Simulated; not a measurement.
Structure: PbO₂ as a 1T monolayer, at its r2SCAN minimum. The sheet's in-plane cell has a = 3.369 Å, b = 3.369 Å (γ = 120.0°), and its outermost atoms lie 2.08 Å apart along the normal. Pb has 6 O at 2.21 Å; O has 3 Pb at 2.21 Å.

```cif
data_structure
_symmetry_space_group_name_H-M 'P 1'
_symmetry_Int_Tables_number 1
_cell_length_a 3.3690
_cell_length_b 3.3690
_cell_length_c 28.7888
_cell_angle_alpha 90.000
_cell_angle_beta 90.000
_cell_angle_gamma 120.000
_cell_volume 282.98
loop_
_atom_site_label
_atom_site_type_symbol
_atom_site_fract_x
_atom_site_fract_y
_atom_site_fract_z
_atom_site_occupancy
Pb1 Pb 0.00000 0.00000 0.31262 1
O1 O 0.33333 0.66667 0.34875 1
O2 O 0.66667 0.33333 0.27649 1
```
Periodic in the plane only; c spans the vacuum.

5 runs of the program on this cell differ in the functional (and in the settings that go with it). Levels are in eV from each run's valence top; v1 is the last filled band, c1 the first empty one.

Run A, mean stress -1.8 N/m (compression positive):

| point | v5 | v3 | v1 | c1 | c2 | c3 |
| --- | --- | --- | --- | --- | --- | --- |
| Γ | -1.18 | -0.71 | -0.22 | 2.52 | 6.81 | 9.04 |
| M | -3.94 | -1.29 | 0.00 | 5.09 | 8.53 | 11.36 |
| K | -3.22 | -2.37 | -0.12 | 5.74 | 10.89 | 11.41 |

Run B, mean stress -6.7 N/m (compression positive):

| point | v5 | v3 | v1 | c1 | c2 | c3 |
| --- | --- | --- | --- | --- | --- | --- |
| Γ | -1.40 | -1.36 | -0.28 | 9.59 | 13.36 | 13.40 |
| M | -4.81 | -2.01 | 0.00 | 13.17 | 16.45 | 17.75 |
| K | -4.07 | -2.82 | -0.56 | 14.15 | 18.82 | 19.19 |

Run C, mean stress -3.5 N/m (compression positive):

| point | v5 | v3 | v1 | c1 | c2 | c3 |
| --- | --- | --- | --- | --- | --- | --- |
| Γ | -1.19 | -0.76 | -0.22 | 3.42 | 7.95 | 10.00 |
| M | -3.99 | -1.34 | 0.00 | 6.13 | 9.73 | 12.63 |
| K | -3.28 | -2.40 | -0.16 | 6.81 | 12.16 | 12.72 |

Run D, mean stress 0.0 N/m (compression positive):

| point | v5 | v3 | v1 | c1 | c2 | c3 |
| --- | --- | --- | --- | --- | --- | --- |
| Γ | -1.22 | -0.62 | -0.28 | 1.73 | 5.97 | 8.49 |
| M | -3.73 | -1.16 | -0.04 | 4.01 | 7.63 | 10.30 |
| K | -3.04 | -2.29 | -0.08 | 4.59 | 9.85 | 10.36 |

Run E, mean stress +2.9 N/m (compression positive):

| point | v5 | v3 | v1 | c1 | c2 | c3 |
| --- | --- | --- | --- | --- | --- | --- |
| Γ | -1.23 | -0.62 | -0.31 | 1.44 | 5.34 | 7.76 |
| M | -3.72 | -1.14 | -0.03 | 3.58 | 6.93 | 9.50 |
| K | -3.03 | -2.31 | -0.08 | 4.13 | 9.07 | 9.55 |

Problem. Match the runs to PBE, r2SCAN, HSE06, r2SCAN0, Hartree-Fock.

Solution. A is HSE06, B is Hartree-Fock, C is r2SCAN0, D is r2SCAN, E is PBE. In order of the gap: PBE 1.44, r2SCAN 1.73, HSE06 2.52, r2SCAN0 3.42, Hartree-Fock 9.59 eV. The stress vanishes for r2SCAN, which relaxed the cell.

No spin polarisation and no zero-point or thermal motion; the cell was built from a prototype and may be hypothetical.

Spin-orbit coupling is left out; in compounds of Pb, Bi, Tl or Hg it can lower a gap by up to about 1 eV, split its edges or invert the bands.

The stress of a hybrid is loosely converged in these runs.

The meshes of the hybrids are coarse, so their gaps aren't converged to the digits shown.

Run times: 7 timed runs behind this (inputs of 3 atoms) took 4.3 to 68 s of wall time each (median 20 s), on 2 threads of AMD EPYC 7R13 (Zen 3), plus one NVIDIA H100 GPU for 5 of the runs. For example: PBE band structure, 4.3 s on 2 threads; r2SCAN single point, 7.7 s on 2 threads; r2SCAN relaxation, 13 s on one NVIDIA H100 GPU, with 2 threads; HSE06 single point, 20 s on one NVIDIA H100 GPU, with 2 threads; PBE relaxation, 43 s on one NVIDIA H100 GPU, with 2 threads; r2SCAN0 single point, 53 s on one NVIDIA H100 GPU, with 2 threads. Each time covers all that its run computed. The hosts were shared, so the times are rough. The program was a development build.
